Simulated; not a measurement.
In TiFe (CsCl type) the Ti atom of the primitive cell, with all its periodic images, is moved by 0.06 Å along [111].

```
CELL_PARAMETERS angstrom
2.95000 0.00000 0.00000
0.00000 2.95000 0.00000
0.00000 0.00000 2.95000
ATOMIC_POSITIONS crystal
Ti 0.01174 0.01174 0.01174
Fe 0.50000 0.50000 0.50000
```

All numbers below come from HSE06, plane waves, all-electron PAW datasets generated for the crystal, point nucleus.

Cutoff 340 eV; exchange singularity: regularized; k-mesh 4×4×4 Γ-centred; Fermi–Dirac smearing of 0.1 eV; no spin polarisation.

(1) What force results?

Results:

(1) The force on it along the displacement is -0.4313 eV/Å, a force constant of 7.19 eV/Å². The cell stands under a pressure of -3.4 GPa, which shifts the constant from its value at the relaxed volume.

```csv
atom,Fx (eV/Å),Fy (eV/Å),Fz (eV/Å)
Ti1,-0.2490,-0.2490,-0.2490
Fe2,0.2489,0.2489,0.2489
```

The k-mesh is coarse, so these values belong to this mesh and can lie far from the converged ones.
